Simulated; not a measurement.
# LiPrP₃: competing structures

Theory: DFT PBE, scalar-relativistic, plane waves, PAW, and for the lanthanide a 4f-in-core norm-conserving potential. Settings: cutoff 660 eV, Γ-centred meshes spaced at most about 0.3 Å⁻¹, and about 0.25 Å⁻¹ or finer for metals (2π included), Gaussian smearing. No spin polarisation.

Formation energies are uncorrected and refer to the elements' standard structures at the same level. The references include black phosphorus.

These are static total energies at zero pressure. The comparison covers the computed candidates alone. In P-6m2 at 22.2 Å³/atom, Pm-3m at 18.5 Å³/atom, P6/mmm, Pm-3m at 32.8 Å³/atom, P-6m2 at 26.0 Å³/atom an odd number of valence electrons (the lanthanide is held trivalent, its 4f shell in the core) allows no gap without spin; another valence of the lanthanide, a larger cell or a magnetic state could open one. The reference form of P is held partly by dispersion forces, which this level lacks.

Invented guesses were relaxed alike, and ends that match in structure were merged. ΔE counts from the first row. Coordination counts P atoms around Li and Pr (those within 1.25 times the shortest such distance or 1.15 times the sum of covalent radii, 1.27 where that leaves under three; a plus sign parts nearer from farther groups; the shortest distance is added where it exceeds 1.18 times the sum of covalent radii). The ends were matched against large subsets of the Crystallography Open Database and the Materials Project, so a missing match doesn't prove that a structure is unreported.

```tsv
#	reached from	type and space group	atoms	Å³/atom	coordination	ΔE (meV/atom)	gap on mesh (eV)	in databases
1	random cell	P-6m2 (No. 187)	5	22.2	Li 6 from 2.8 Å, Pr 6	0	0.00	no match
2	CsSnCl3 type (Pm-3m)	cubic perovskite, Pm-3m (No. 221)	5	18.5	Li 6, Pr 12	145	0.00	no match
3	random cell	P6/mmm (No. 191)	5	35.5	Li 12 from 4.3 Å, Pr 6	731	0.00	no match
4	Ca3PN type (Pm-3m)	cubic perovskite, Pm-3m (No. 221)	5	32.8	Li 12 from 3.9 Å, Pr 6	858	0.00	no match
5	random cell	P-6m2 (No. 187)	5	26.0	Li 6+6 from 3.7 Å, Pr 2	1238	0.00	no match
```

The lowest: Space group P-6m2 (No. 187), hexagonal, a = 5.716 Å, c = 3.929 Å. Around Li lie 6 P at 2.78 Å; Pr has 6 P at 2.88 Å; P has 2 P at 2.30 Å, 2 Li at 2.78 Å and 2 Pr at 2.88 Å. Its energy over the elements is −0.34 eV/atom. It lies below the elements, which doesn't yet make it stable against other compounds or structures. An observed structure of this formula, if there is one, may be missing.

```cif
data_structure
_symmetry_space_group_name_H-M 'P-6m2'
_symmetry_Int_Tables_number 187
_cell_length_a 5.7157
_cell_length_b 5.7157
_cell_length_c 3.9291
_cell_angle_alpha 90.000
_cell_angle_beta 90.000
_cell_angle_gamma 120.000
_cell_volume 111.16
loop_
_atom_site_label
_atom_site_type_symbol
_atom_site_symmetry_multiplicity
_atom_site_Wyckoff_symbol
_atom_site_fract_x
_atom_site_fract_y
_atom_site_fract_z
_atom_site_occupancy
Li1 Li 1 b 0.00000 0.00000 0.50000 1
Pr1 Pr 1 e 0.66667 0.33333 0.00000 1
P1 P 3 j 0.19929 0.80071 0.00000 1
```

The second: Space group Pm-3m (No. 221), cubic, a = 4.525 Å. Li is surrounded by 6 P at 2.26 Å; Pr has 12 P at 3.20 Å; around P lie 2 Li at 2.26 Å, 4 Pr at 3.20 Å and 8 P at 3.20 Å. Counting P atoms around Li and Pr, the first has Li 6 from 2.8 Å, Pr 6 and the second has Li 6, Pr 12. The first holds P–P units of three or more atoms (shortest 2.30 Å); in the second the shortest P–P distance is 3.20 Å. Cells relaxed within their symmetry can be saddle points.

```
CELL_PARAMETERS angstrom
4.52516 0.00000 0.00000
0.00000 4.52516 0.00000
0.00000 0.00000 4.52516
ATOMIC_POSITIONS crystal
Li 0.50000 0.50000 0.50000
Pr 0.00000 0.00000 0.00000
P 0.50000 0.50000 0.00000
P 0.00000 0.50000 0.50000
P 0.50000 0.00000 0.50000
```

Some candidate types were left out of the draw beforehand, so a known form may be missing.

The lanthanide is trivalent by construction, without f bands, f moments or other valences. The reference runs of the other elements, and any phases without the lanthanide, used 420 eV, which shifts energies against them by under 10 meV/atom. The lanthanide's reference is the lowest of its hcp, dhcp and fcc cells.
